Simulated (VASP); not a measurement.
**AlN in VASP: how settings move the PBE single point**

The PBE single point of AlN in the rocksalt structure, under -1.0 % equal strain in all directions is repeated with altered inputs. Which of them can be trusted? This is a trial cell built on a prototype, not taken from a measured structure, and it needn't be the compound's ground state.

Program: VASP 6.6.1. PAW datasets, plane waves. Spin-unpolarised throughout. Whether this structure exists isn't addressed.

### 1 The structure to begin with

The cell comes from an earlier relaxation with r2SCAN in another program.

Space group Fm-3m (No. 225), cubic; conventional cell a = 3.997 Å, 7.98 Å³ an atom. Around Al lie 6 N at 2.00 Å; around N lie 6 Al at 2.00 Å.

Coordinates:

```
CELL_PARAMETERS angstrom
0.00000 1.99868 1.99868
1.99868 0.00000 1.99868
1.99868 1.99868 0.00000
ATOMIC_POSITIONS crystal
Al 0.00000 0.00000 0.00000
N 0.50000 0.50000 0.50000
```

### 2 Reference

File INCAR:

```
ENCUT = 520.000000
SIGMA = 0.020000
EDIFF = 1.00e-07
GGA = PE
PREC = Accurate
IBRION = -1
ISIF = 2
ISMEAR = -1
NBANDS = 11
NELM = 120
NSW = 0
LASPH = .TRUE.
LCHARG = .TRUE.
LELF = .TRUE.
LWAVE = .FALSE.
LREAL = .FALSE.
```

File KPOINTS:

```
KPOINTS created by Atomic Simulation Environment
0
Gamma
10 10 10
0 0 0
```

File POSCAR:

```
Al N
 1.0000000000000000
     0.0000000000000000    1.9986797676000001    1.9986797676000001
     1.9986797676000001    0.0000000000000000    1.9986797676000001
     1.9986797676000001    1.9986797676000001    0.0000000000000000
 Al  N
   1   1
Cartesian
  0.0000000000000000  0.0000000000000000  0.0000000000000000
  1.9986797676000001  1.9986797676000001  1.9986797676000001
```

A file KPOINTS_OPT adds named points for the levels; it doesn't enter the self-consistent loop.

Potentials: the recommended PBE PAW datasets, 8 valence electrons.

On the command line:

```sh
$ mpirun -np 1 vasp_std
```

The closing lines of the self-consistent loop in OSZICAR:

```text
DAV:  11    -0.145061951116E+02    0.68331E-05   -0.23018E-05  1190   0.273E-02    0.795E-03
DAV:  12    -0.145061948203E+02    0.29131E-06   -0.70936E-07  1154   0.712E-03    0.149E-03
DAV:  13    -0.145061947646E+02    0.55692E-07   -0.17649E-08   610   0.876E-04
   1 F= -.14506195E+02 E0= -.14506195E+02  d E =-.636739E-13
```

Wall time 5.6 s (1 MPI rank of Intel Xeon Platinum 8488C, shared host); peak memory 0.13 GiB.

Values of the reference: energy (σ→0) -14.5062 eV, pressure 14.96 GPa, gap on the mesh 4.94 eV.

### 3 Try 1

Changes to INCAR since step 2:

```diff
@@ -12,5 +12,5 @@
 LASPH = .TRUE.
-LCHARG = .TRUE.
-LELF = .TRUE.
+LCHARG = .FALSE.
 LWAVE = .FALSE.
-LREAL = .FALSE.
+ISYM = 3
+LREAL = Auto
```

File KPOINTS:

```
KPOINTS created by Atomic Simulation Environment
0
Gamma
5 5 5
0 0 0
```

POSCAR is that of step 2.

On the command line:

```sh
$ mpirun -np 1 vasp_std
```

Standard output, without the iteration lines:

```text
POSCAR found type information on POSCAR AlN
 POSCAR found :  2 types and       2 ions
 -----------------------------------------------------------------------------
|                                                                             |
|                                                                             |
|     You have a (more or less) 'small supercell' and for smaller cells       |
|     it is recommended to use the reciprocal-space projection scheme!        |
|     The real-space optimization is not efficient for small cells and it     |
|     is also less accurate ...                                               |
|     Therefore, set LREAL=.FALSE. in the INCAR file.                         |
|                                                                             |
 -----------------------------------------------------------------------------

 LDA part: xc-table for (Slater+PW92), standard interpolation
 POSCAR, INCAR and KPOINTS ok, starting setup
 FFT: planning ... GRIDC
 FFT: planning ... GRID_SOFT
 FFT: planning ... GRID
 WAVECAR not read
 entering main loop
|                     _     ____    _    _    _____     _                     |
|                    | |   | |_) | | |  | | | |  __    | |                    |
|                    |_|   |  _ <  | |  | | | | |_ |   |_|                    |
|                     _    | |_) | | |__| | | |__| |    _                     |
|                                                                             |
|                                                                             |
|     internal error in CHECK_FULL_KPOINTS: KPOINTS_FULL not properly         |
|     initialised                                                             |
|                                                                             |
|     If you are not a developer, you should not encounter this problem.      |
|     Please submit a bug report.                                             |
|                                                                             |
 -----------------------------------------------------------------------------

1
```

OSZICAR:

```text
N       E                     dE             d eps       ncg     rms          rms(c)
DAV:   1     0.816639052957E+01    0.81664E+01   -0.43390E+03   244   0.650E+02
DAV:   2    -0.156148008584E+02   -0.23781E+02   -0.23240E+02   270   0.135E+02
DAV:   3    -0.162747515909E+02   -0.65995E+00   -0.65889E+00   270   0.208E+01
DAV:   4    -0.162773673165E+02   -0.26157E-02   -0.26153E-02   247   0.140E+00
DAV:   5    -0.162773877340E+02   -0.20417E-04   -0.20417E-04   256   0.118E-01
```

It took 1.9 s on 1 MPI rank of Intel Xeon Platinum 8488C, shared host; peak memory 0.12 GiB.

Changed: ISYM = 3, LREAL = Auto, mesh 5×5×5. VASP stops with an error.

### 4 Try 2

File INCAR:

```
SIGMA = 0.020000
EDIFF = 1.00e-07
PREC = Accurate
IBRION = -1
ISIF = 2
ISMEAR = -1
NBANDS = 11
NSW = 0
LASPH = .TRUE.
LCHARG = .FALSE.
LWAVE = .FALSE.
LREAL = .FALSE.
GGA = PE
ENCUT = 300
NELM = 57
```

KPOINTS is that of step 2.

POSCAR is that of step 2.

On the command line:

```sh
$ mpirun -np 1 vasp_std
```

Printed to the terminal (iteration lines stand in OSZICAR):

```text
POSCAR found type information on POSCAR AlN
 POSCAR found :  2 types and       2 ions
 LDA part: xc-table for (Slater+PW92), standard interpolation
 POSCAR, INCAR and KPOINTS ok, starting setup
 FFT: planning ... GRIDC
 FFT: planning ... GRID_SOFT
 FFT: planning ... GRID
 WAVECAR not read
 entering main loop
```

OSZICAR:

```text
N       E                     dE             d eps       ncg     rms          rms(c)
DAV:   1    -0.373224081202E+01   -0.37322E+01   -0.29580E+03  1264   0.375E+02
DAV:   2    -0.158296599612E+02   -0.12097E+02   -0.11923E+02  1224   0.881E+01
DAV:   3    -0.159933214519E+02   -0.16366E+00   -0.16360E+00  1213   0.835E+00
DAV:   4    -0.159937351655E+02   -0.41371E-03   -0.41370E-03  1157   0.489E-01
DAV:   5    -0.159937376890E+02   -0.25236E-05   -0.25235E-05  1202   0.355E-02    0.727E+00
DAV:   6    -0.144671165457E+02    0.15266E+01   -0.60251E+00  1073   0.126E+01    0.319E+00
DAV:   7    -0.144343628499E+02    0.32754E-01   -0.15878E-01  1172   0.261E+00    0.204E+00
DAV:   8    -0.144261720872E+02    0.81908E-02   -0.11081E-02  1076   0.856E-01    0.305E-01
DAV:   9    -0.144260859032E+02    0.86184E-04   -0.46867E-04  1163   0.122E-01    0.147E-01
DAV:  10    -0.144261342756E+02   -0.48372E-04   -0.56398E-05  1118   0.578E-02    0.353E-02
DAV:  11    -0.144261323612E+02    0.19145E-05   -0.26632E-06  1193   0.975E-03    0.662E-03
DAV:  12    -0.144261321104E+02    0.25073E-06   -0.20910E-07  1095   0.331E-03    0.709E-04
DAV:  13    -0.144261320961E+02    0.14364E-07   -0.22872E-09   592   0.380E-04
   1 F= -.14426132E+02 E0= -.14426132E+02  d E =-.289363E-13
```

OUTCAR, selected sections:

```text
k-points           NKPTS =     47   k-points in BZ     NKDIM =     47   number of bands    NBANDS=     11

   NELECT =       8.0000    total number of electrons

   dimension x,y,z NGX =    16 NGY =   16 NGZ =   16
   dimension x,y,z NGXF=    32 NGYF=   32 NGZF=   32

  energy-cutoff  :      300.00
  volume of cell :       15.97
      direct lattice vectors                 reciprocal lattice vectors
     0.000000000  1.998679768  1.998679768    -0.250165138  0.250165138  0.250165138
     1.998679768  0.000000000  1.998679768     0.250165138 -0.250165138  0.250165138
     1.998679768  1.998679768  0.000000000     0.250165138  0.250165138 -0.250165138

 k-points in reciprocal lattice and weights: KPOINTS created by Atomic Simulation Env
   0.00000000  0.00000000  0.00000000       0.001
   0.10000000  0.00000000  0.00000000       0.008
   0.20000000  0.00000000  0.00000000       0.008
   0.30000000  0.00000000  0.00000000       0.008
   0.40000000  0.00000000  0.00000000       0.008
   0.50000000  0.00000000  0.00000000       0.004
   0.10000000  0.10000000  0.00000000       0.006
   0.20000000  0.10000000  0.00000000       0.024
[... 39 more k-points ...]

 E-fermi :  11.0438

 k-point     1 :       0.0000    0.0000    0.0000
  band No.  band energies     occupation
      1      -7.5191      2.00000
      2      10.5352      2.00000
      3      10.5352      2.00000
      4      10.5352      2.00000
      5      16.4853      0.00000
      6      22.7388      0.00000
      7      22.7388      0.00000
      8      22.7388      0.00000
      9      27.9526      0.00000
     10      28.5287      0.00000
     11      28.5287      0.00000

 k-point     2 :       0.1000    0.0000    0.0000
  band No.  band energies     occupation
      1      -7.3086      2.00000
      2       9.4631      2.00000
      3      10.3984      2.00000
      4      10.3984      2.00000
      5      17.1196      0.00000
      6      21.8448      0.00000
      7      23.0577      0.00000
      8      23.0577      0.00000
      9      27.0210      0.00000
     10      27.0210      0.00000
     11      29.1636      0.00000

 k-point     3 :       0.2000    0.0000    0.0000
  band No.  band energies     occupation
      1      -6.6955      2.00000
      2       7.2099      2.00000
      3      10.0787      2.00000
      4      10.0787      2.00000
      5      17.6782      0.00000
      6      21.4869      0.00000
      7      23.3112      0.00000
      8      23.3112      0.00000
      9      26.3939      0.00000
     10      26.3939      0.00000
     11      28.5703      0.00000

 k-point     4 :       0.3000    0.0000    0.0000
  band No.  band energies     occupation
      1      -5.7542      2.00000
      2       4.7834      2.00000
      3       9.7102      2.00000
      4       9.7102      2.00000
      5      17.3072      0.00000
      6      22.5853      0.00000
      7      22.6186      0.00000
      8      22.6186      0.00000
      9      27.6979      0.00000
     10      27.9016      0.00000
     11      27.9016      0.00000

[... the tables of k-points 5 to 47 left out ...]

  Total       -1.2865453     -1.2865453     -1.2865453     -0.0000000     -0.0000000     -0.0000000
  in kB     -129.0850717   -129.0850717   -129.0850717     -0.0000000     -0.0000000     -0.0000000
  external PRESSURE =    -129.0850717 kB  Pullay stress =       0.0000000 kB

 POSITION                                       TOTAL-FORCE (eV/Angst)
 -----------------------------------------------------------------------------------
      0.00000      0.00000      0.00000        -0.000000      0.000000     -0.000000
      1.99868      1.99868      1.99868         0.000000     -0.000000      0.000000
 -----------------------------------------------------------------------------------
    total drift:                                0.000000      0.000000      0.000000

  FREE ENERGIE OF THE ION-ELECTRON SYSTEM (eV)
  ---------------------------------------------------
  free  energy   TOTEN  =       -14.4261320961 eV

  energy  without entropy=      -14.4261320961  energy(sigma->0) =      -14.42613210
```

It took 2.7 s on 1 MPI rank of Intel Xeon Platinum 8488C, shared host; peak memory 0.11 GiB.

Changed: ENCUT = 300, NELM = 57. VASP runs to the end. Against the reference the energy moves by +40.0 meV/atom; the pressure goes from 15.0 to -12.9 GPa, the gap on the mesh goes from 4.94 to 4.81 eV. These settings are too coarse to quote the result as the crystal's.

### 5 Comparison

| run | changed | ending | energy change (meV/atom) | pressure (GPa) | gap on the mesh (eV; negative: overlap) | electronic steps | time | usable |
| --- | --- | --- | --- | --- | --- | --- | --- | --- |
| ref. | – | converged | 0 | 15.0 | 4.94 | 13 | 5.6 s | yes |
| 1 | ISYM = 3, LREAL = Auto, mesh 5×5×5 | crashed | – | – | – | 5 | 1.9 s | no |
| 2 | ENCUT = 300, NELM = 57 | converged | 40.0 | -12.9 | 4.81 | 13 | 2.7 s | no |

**Reading.** Of 2 altered inputs, 1 gave no result, 1 ended normally on a faulty or unsound input.
